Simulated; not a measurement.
Steps from a short run of molecular dynamics on a 2×2×1 supercell (16 atoms) of BP (wurtzite), relaxed with r2SCAN; forces from r2SCAN in a plane-wave code, 3×3×4 mesh, Fermi-Dirac smearing of 0.052 eV, constant energy and volume (NVE), started at 600 K. Computed, non-magnetic; the trajectory is short and the cell small, so nothing here is a converged average. The structure comes from a prototype and may be hypothetical.

Cell vectors in Å:
```
 6.3816  0.0000  0.0000
-3.1908  5.5267  0.0000
 0.0000  0.0000  5.2954
```

Problem. At 4 fs the positions in Å are
```
B    0.018   1.822   0.008
B    1.623   0.897   2.643
P   -0.017   1.849   1.984
P    1.607   0.892   4.670
B   -1.596   4.572   0.004
B   -0.031   3.690   2.628
P   -1.603   4.648   1.972
P    0.025   3.697   4.617
B    3.205   1.854   0.005
B    4.747   0.904   2.686
P    3.185   1.830   1.977
P    4.797   0.926   4.611
B    1.599   4.616   0.000
B    3.202   3.661   2.616
P    1.595   4.593   1.999
P    3.174   3.703   4.637
```
What are the forces, and how far does the free energy (smearing included) lie above that of step 0, with the atoms on their sites?

Solution. 11.0 meV an atom; forces in eV/Å:
```
B   -0.140   0.395  -0.244
B   -0.810   0.983   0.525
P    0.048  -0.478   0.250
P    0.168   0.236  -0.797
B    0.208   0.393  -0.045
B    0.387   0.038   0.237
P    0.013  -1.258  -0.042
P   -0.452  -0.584   0.166
B   -0.143  -0.248  -0.072
B    0.704   0.160  -0.921
P    0.246   0.009   0.056
P   -0.120   0.113   0.847
B   -0.105   0.209   0.175
B   -0.179   0.494   0.674
P   -0.185   0.052  -0.382
P    0.359  -0.514  -0.426
```

Problem. At 16 fs the positions in Å are
```
B    0.056   1.807   0.001
B    1.615   0.932   2.680
P   -0.067   1.853   1.992
P    1.647   0.819   4.751
B   -1.577   4.515   0.004
B   -0.078   3.709   2.591
P   -1.626   4.720   1.939
P    0.080   3.709   4.581
B    3.229   1.863   0.004
B    4.707   0.869   2.689
P    3.179   1.798   1.961
P    4.823   0.946   4.585
B    1.598   4.668   0.013
B    3.215   3.649   2.591
P    1.587   4.560   2.027
P    3.140   3.735   4.636
```
What are the forces, and how far does the free energy (smearing included) lie above that of step 0, with the atoms on their sites?

Solution. 49.5 meV an atom; forces in eV/Å:
```
B   -0.127   0.542  -0.112
B   -1.105   0.812   0.416
P    0.392  -0.431   0.095
P   -0.049   1.347  -2.201
B    0.162   0.531  -0.176
B    0.582  -0.045   0.568
P    0.063  -2.337   0.674
P   -1.166  -1.058   0.610
B   -0.363  -0.341  -0.101
B    1.118   0.270  -1.078
P    0.323   0.734   0.450
P   -0.307   0.329   1.416
B   -0.048  -0.093   0.184
B   -0.270   0.596   0.975
P   -0.256   0.312  -1.152
P    1.050  -1.168  -0.569
```

Problem. At 20 fs positions (Å), velocities (Å/fs) and forces (eV/Å) are
```
B   0.0643  1.8180 -0.0072    0.0019  0.0035 -0.0019   -0.0199  0.2796  0.1497
B   1.5773  0.9778  2.7106   -0.0104  0.0115  0.0075   -0.4365 -0.1860 -0.2008
P  -0.0804  1.8492  1.9962   -0.0030 -0.0011  0.0011    0.6246  0.0165 -0.1637
P   1.6608  0.8057  4.7580    0.0033 -0.0024  0.0004   -0.3922  1.7214 -2.2682
B  -1.5641  4.5124 -0.0002    0.0033  0.0001 -0.0014   -0.0675  0.2597 -0.1725
B  -0.0760  3.7148  2.5943    0.0012  0.0013  0.0017    0.2837 -0.1375  0.4800
P  -1.6332  4.7197  1.9317   -0.0017 -0.0012 -0.0011    0.1122 -1.6806  1.1408
P   0.0880  3.7028  4.5740    0.0012 -0.0021 -0.0013   -1.0855 -0.7823  0.7705
B   3.2274  1.8547  0.0001   -0.0010 -0.0023 -0.0010   -0.2996 -0.1177 -0.0394
B   4.7267  0.8642  2.6520    0.0063 -0.0006 -0.0100    0.6380  0.2407 -0.1479
P   3.1811  1.7927  1.9596    0.0005 -0.0008 -0.0001    0.0687  1.0408  0.6472
P   4.8288  0.9557  4.5914    0.0013  0.0026  0.0022   -0.3165  0.2608  0.8043
B   1.5951  4.6874  0.0239   -0.0007  0.0041  0.0028    0.0954 -0.4779 -0.0636
B   3.2114  3.6648  2.6128   -0.0013  0.0045  0.0065   -0.1529  0.1596  0.4796
P   1.5810  4.5509  2.0259   -0.0015 -0.0019 -0.0009   -0.0817  0.4182 -1.1747
P   3.1375  3.7342  4.6297    0.0001 -0.0008 -0.0018    1.0296 -1.0153 -0.2414
```
Where are the atoms one step (2 fs) later, and what forces do they feel?

Solution.
```
B   0.0681  1.8255 -0.0108    0.0187  0.1154  0.2803
B   1.5557  1.0004  2.7252   -0.0095 -0.6418 -0.4899
P  -0.0861  1.8470  1.9982    0.7578  0.2833 -0.3141
P   1.6672  0.8020  4.7574   -0.5823  1.8424 -2.2221
B  -1.5576  4.5130 -0.0032   -0.1857  0.1275 -0.1412
B  -0.0731  3.7173  2.5986    0.1133 -0.1792  0.4034
P  -1.6366  4.7164  1.9302    0.1340 -1.3484  1.3026
P   0.0897  3.6981  4.5720   -1.0018 -0.5922  0.8403
B   3.2249  1.8498 -0.0019   -0.2351  0.0163  0.0029
B   4.7405  0.8634  2.6318    0.2859  0.1985  0.3156
P   3.1822  1.7918  1.9599   -0.0691  1.1355  0.7252
P   4.8312  0.9610  4.5964   -0.3000  0.1894  0.4990
B   1.5940  4.6948  0.0294    0.1632 -0.6510 -0.2110
B   3.2085  3.6741  2.6267   -0.0939 -0.0629  0.1673
P   1.5779  4.5473  2.0233    0.0272  0.4679 -1.1229
P   3.1385  3.7320  4.6259    0.9774 -0.9007 -0.0354
```
The temperature goes from 220.5 to 218.3 K.

Problem. At 36 fs the positions in Å are
```
B    0.095   1.858   0.006
B    1.479   1.039   2.742
P   -0.092   1.856   1.994
P    1.681   0.838   4.687
B   -1.547   4.520  -0.025
B   -0.064   3.713   2.648
P   -1.654   4.664   1.965
P    0.075   3.659   4.589
B    3.203   1.839  -0.006
B    4.795   0.866   2.583
P    3.181   1.824   1.987
P    4.840   0.996   4.634
B    1.609   4.669   0.022
B    3.185   3.702   2.683
P    1.564   4.541   1.975
P    3.173   3.694   4.612
```
What are the forces, and how far does the free energy (smearing included) lie above that of step 0, with the atoms on their sites?

Solution. 39.3 meV an atom; forces in eV/Å:
```
B   -0.226  -0.599   0.239
B    1.511  -1.421  -1.199
P    1.005   0.737  -0.454
P   -1.156   0.895  -0.643
B   -0.355   0.283   0.378
B   -0.145  -0.173  -0.310
P    0.337   0.069   0.624
P   -0.319   0.573   0.785
B    0.328   0.356   0.289
B   -1.102   0.133   1.243
P   -0.415   0.476   0.321
P   -0.104  -0.859  -0.415
B    0.149  -0.395  -0.640
B   -0.051  -0.617  -1.019
P    0.281   0.597   0.062
P    0.263  -0.054   0.740
```

Problem. At 48 fs the positions in Å are
```
B    0.089   1.824   0.044
B    1.579   0.908   2.616
P   -0.052   1.890   1.973
P    1.644   0.914   4.590
B   -1.578   4.562  -0.002
B   -0.068   3.687   2.661
P   -1.653   4.614   2.024
P    0.042   3.646   4.639
B    3.216   1.864   0.023
B    4.728   0.892   2.684
P    3.163   1.872   2.024
P    4.840   0.989   4.652
B    1.638   4.595  -0.055
B    3.157   3.661   2.628
P    1.562   4.564   1.932
P    3.218   3.657   4.627
```
What are the forces, and how far does the free energy (smearing included) lie above that of step 0, with the atoms on their sites?

Solution. 26.2 meV an atom; forces in eV/Å:
```
B   -0.546   0.280  -0.847
B   -0.579   0.988   0.477
P    0.231  -1.371   0.700
P   -0.015  -0.531   0.882
B    0.299   0.523   0.198
B    0.592   0.117  -0.116
P    0.470  -0.329  -1.204
P   -0.230   0.528  -0.144
B    0.038  -0.523   0.016
B    0.718   0.435  -0.712
P    0.237  -1.277  -0.977
P   -0.328  -1.326  -0.031
B   -0.331   0.611   0.506
B   -0.160   0.669   0.750
P   -0.207   0.666   0.785
P   -0.190   0.540  -0.284
```

Problem. At 52 fs the positions in Å are
```
B    0.073   1.814   0.038
B    1.610   0.875   2.573
P   -0.034   1.892   1.971
P    1.628   0.937   4.564
B   -1.584   4.591   0.014
B   -0.056   3.679   2.660
P   -1.649   4.596   2.036
P    0.029   3.647   4.657
B    3.224   1.863   0.036
B    4.715   0.913   2.710
P    3.158   1.879   2.030
P    4.838   0.974   4.656
B    1.641   4.582  -0.074
B    3.143   3.657   2.619
P    1.561   4.578   1.924
P    3.232   3.649   4.631
```
What are the forces, and how far does the free energy (smearing included) lie above that of step 0, with the atoms on their sites?

Solution. 38.6 meV an atom; forces in eV/Å:
```
B   -0.477   0.527  -0.770
B   -1.110   1.538   1.149
P    0.064  -1.681   0.678
P    0.351  -0.788   1.160
B    0.334   0.269  -0.077
B    0.592   0.210   0.047
P    0.431  -0.517  -1.525
P   -0.205   0.543  -0.499
B   -0.111  -0.589  -0.193
B    1.026   0.250  -1.195
P    0.496  -1.482  -1.209
P   -0.457  -1.205   0.056
B   -0.347   0.598   0.810
B   -0.068   0.937   1.031
P   -0.238   0.687   0.903
P   -0.281   0.703  -0.364
```

Time and hardware: the r2SCAN dynamics run behind this (16 atoms in its input) took 5.5 min (wall time) on 4 threads of Arm Neoverse N1. Command: `dft run input.yaml --threads 4 --pin off --max-ram 3686MiB --backend cpu --events-out ev --progress --plain --runs-dir out`. The host was shared, and the program was a development build.
